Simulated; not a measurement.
A plane-wave run on PbS

input.yaml

```yaml
crystal:
  lattice:
    - [4.162777, 0.0, 0.0]
    - [1.822593, -3.533834, 0.0]
    - [0.0, 0.0, 31.83410739]
  atoms:
    - { symbol: Pb, position: [0.253555, 0.254265, 0.32506705] }
    - { symbol: Pb, position: [0.60143, 0.589217, 0.42364694] }
    - { symbol: Pb, position: [0.989924, 0.883162, 0.53026849] }
    - { symbol: Pb, position: [0.314498, 0.277211, 0.6297552] }
    - { symbol: Pb, position: [0.668973, 0.572074, 0.73299079] }
    - { symbol: S, position: [0.585036, 0.615617, 0.26700922] }
    - { symbol: S, position: [0.940019, 0.891475, 0.37135161] }
    - { symbol: S, position: [0.284327, 0.259674, 0.47644999] }
    - { symbol: S, position: [0.59642, 0.558051, 0.57519194] }
    - { symbol: S, position: [0.943668, 0.928773, 0.68260825] }
kpoints:
  mp_grid: { grid: [5, 5, 1], shift: [0.0, 0.5, 0.0] }
magnetization:
  spin_polarized: false
scf:
  occupations: { method: gaussian, width: 0.0416 }
  lower_state_search: "off"
  max_iter: 200
hamiltonian:
  pseudopotentials: { kind: paw }
  xc: r2scan
efield:
  axis: 3
  dipole_correction: true
  amplitude: 0.137
basis:
  ecutwfc: 500
  fft_grid_basis: typed
output:
  forces: true
  stress: true
  eigenvalues: true
  populations: true
  elf: true
  write_potential: true
  volumetric_format: npy
  dos:
    e_range: [-12, 8]
    de: 0.05
    projected: { site_lists: { Pb: [Pb], S: [S] } }
    method: { smearing: { sigma: 0.1, scheme: gaussian } }
  write_potential_components: true
checkpoint:
  read: saved_state
```

The saved state is an earlier solution for the same cell, perhaps on another mesh. 

Excerpt of what it printed:

```
SCF iter   1: F=-64129.9109 eV  Δρ=2.91e-3  dr2=3.34e0  dr2_τ=3.23e-3  p=0.540 e·Å  D=2.09e-1 V/Å  ΔV_dip=-6.64 eV  dr2_dipole=2.82e0  V_vac-E_F(+/−)=3.31/6.10 eV  defer=2
SCF iter   2: F=-64135.7758 eV  Δρ=1.27e-3  dr2=1.46e-1  dr2_τ=1.50e-3  p=0.537 e·Å  D=2.07e-1 V/Å  ΔV_dip=-6.61 eV  dr2_dipole=8.23e-2  V_vac-E_F(+/−)=3.52/6.28 eV  defer=26
SCF iter   3: F=-64135.9719 eV  Δρ=6.70e-4  dr2=1.93e-2  dr2_τ=1.56e-4  p=0.524 e·Å  D=2.03e-1 V/Å  ΔV_dip=-6.45 eV  dr2_dipole=9.51e-4  V_vac-E_F(+/−)=3.70/6.30 eV  defer=51
SCF iter   4: F=-64135.9856 eV  Δρ=3.29e-4  dr2=4.07e-3  dr2_τ=2.68e-5  p=0.523 e·Å  D=2.02e-1 V/Å  ΔV_dip=-6.43 eV  dr2_dipole=3.08e-4  V_vac-E_F(+/−)=3.74/6.33 eV  defer=51
SCF iter   5: F=-64135.9838 eV  Δρ=1.51e-4  dr2=3.00e-3  dr2_τ=4.55e-6  p=0.520 e·Å  D=2.01e-1 V/Å  ΔV_dip=-6.39 eV  dr2_dipole=2.73e-3  V_vac-E_F(+/−)=3.80/6.35 eV  defer=51
SCF iter   6: F=-64135.9875 eV  Δρ=7.73e-5  dr2=9.70e-4  dr2_τ=6.24e-7  p=0.520 e·Å  D=2.01e-1 V/Å  ΔV_dip=-6.39 eV  dr2_dipole=9.27e-4  V_vac-E_F(+/−)=3.80/6.35 eV  defer=51
SCF iter   7: F=-64135.9892 eV  Δρ=2.42e-5  dr2=6.99e-5  dr2_τ=5.98e-8  p=0.520 e·Å  D=2.01e-1 V/Å  ΔV_dip=-6.39 eV  dr2_dipole=6.89e-5  V_vac-E_F(+/−)=3.80/6.35 eV  defer=51
SCF iter   8: F=-64135.9896 eV  Δρ=9.65e-6  dr2=7.31e-6  dr2_τ=2.59e-8  p=0.520 e·Å  D=2.01e-1 V/Å  ΔV_dip=-6.40 eV  dr2_dipole=4.83e-6  V_vac-E_F(+/−)=3.80/6.35 eV  defer=51
SCF iter   9: F=-64135.9896 eV  Δρ=5.91e-6  dr2=6.13e-6  dr2_τ=7.57e-9  p=0.520 e·Å  D=2.01e-1 V/Å  ΔV_dip=-6.40 eV  dr2_dipole=4.81e-6  V_vac-E_F(+/−)=3.80/6.35 eV  defer=51
SCF iter  10: F=-64135.9896 eV  Δρ=1.42e-6  dr2=1.09e-7  dr2_τ=4.71e-10  p=0.520 e·Å  D=2.01e-1 V/Å  ΔV_dip=-6.40 eV  dr2_dipole=6.89e-8  V_vac-E_F(+/−)=3.80/6.35 eV  defer=51
SCF iter  11: F=-64135.9896 eV  Δρ=5.30e-7  dr2=5.46e-9  dr2_τ=8.90e-11  p=0.520 e·Å  D=2.01e-1 V/Å  ΔV_dip=-6.40 eV  dr2_dipole=2.39e-9  V_vac-E_F(+/−)=3.80/6.35 eV
Free energy (F): -64135.9896 eV
Harris-Foulkes:  -64135.9896 eV  (|F-HF|=5.24e-9)
Internal energy: -64135.9855 eV  (E = F + TS)
E sigma→0 (E₀):  -64135.9876 eV
Entropy (-TS):   -0.0041 eV (-0.408 meV/atom)
Fermi energy:    2.4834 eV
Dipole field:    D = 0.2009 V/Å  (p = 0.5199 e·Å, saw-weighted, corrected)
Work function:   not extracted (applied field tilts the vacuum); planar V_es + V_field profile in the machine report
Levels:          The Fermi level and band energies are counted from a zero that moves with the ramp; work functions are not
--- Per-component energies (eV) ---
  E_band       = -955.9760
  E_kinetic    = 1972.0988
  E_local      = -83641.0948  (includes V_loc(G=0)·N_el)
  E_nonlocal   = 1897.8766
  E_hartree    = 40835.8276
  E_xc         = -1501.3896
  E_vxc        = -1199.1832  (∫ρ·V_xc dr)
  E_paw        = -55209.1979  (= ΣΔE_a)
  E_vpaw       = -1730.0745  (= ΣTr[D̂ρ^β])
  E_aug_tail   = 0.0000  (compensation charges beyond the density's cutoff)
  E_vtau       = 75.2018  (kinetic-family band-sum trace: ∫τ·v_τ [+ j·A + Jᵃ·Aᵃ] dr)
  E_efield     = -0.0190  (sawtooth field / dipole correction)
  E_vefield    = -2.4483  (∫n·V_field dr)
  E_ewald      = 31505.6341
  E_core_change = 4.2787  (= ΣΔE_core)
  E_smearing   = -0.0041  (= −TS)
--- Forces (eV/Å), atoms counted from 1 ---
  atom   1  Pb     0.3150     0.2347    -3.6189
  atom   2  Pb     0.1108     0.1426     0.0220
  atom   3  Pb    -0.3073    -0.2943    -1.1762
  atom   4  Pb    -0.4725     0.4757     0.1566
  atom   5  Pb    -0.2046     0.0446     0.4993
  atom   6  S      0.0445     0.1939     1.8456
  atom   7  S     -0.0276    -0.6609     1.1653
  atom   8  S     -0.4589     0.4151     0.1179
  atom   9  S      0.9779    -0.4880     0.8256
  atom  10  S      0.0227    -0.0634     0.1627
--- Stress (GPa, compression-positive) ---
        1.8348      -0.6106      -1.0911
       -0.6106       2.3022      -0.0754
       -1.0911      -0.0754       2.6304
  P = ⅓ Tr σ = 2.2558 GPa (22.558 kbar)
```

Origin: a slab in vacuum, so it need not be a known compound. Caveats: the exchange-correlation potential is rough where the density is thin; many states at the Fermi level without spin polarisation, so a magnetic state may lie lower; the k mesh is coarse if the cell is a metal; atoms or cell far from equilibrium; stress is the mean over slab and vacuum.

Cost: the run behind this (10 atoms in its input) took 2.6 min (wall time) on 2 threads (processor not recorded). The program was a development build.
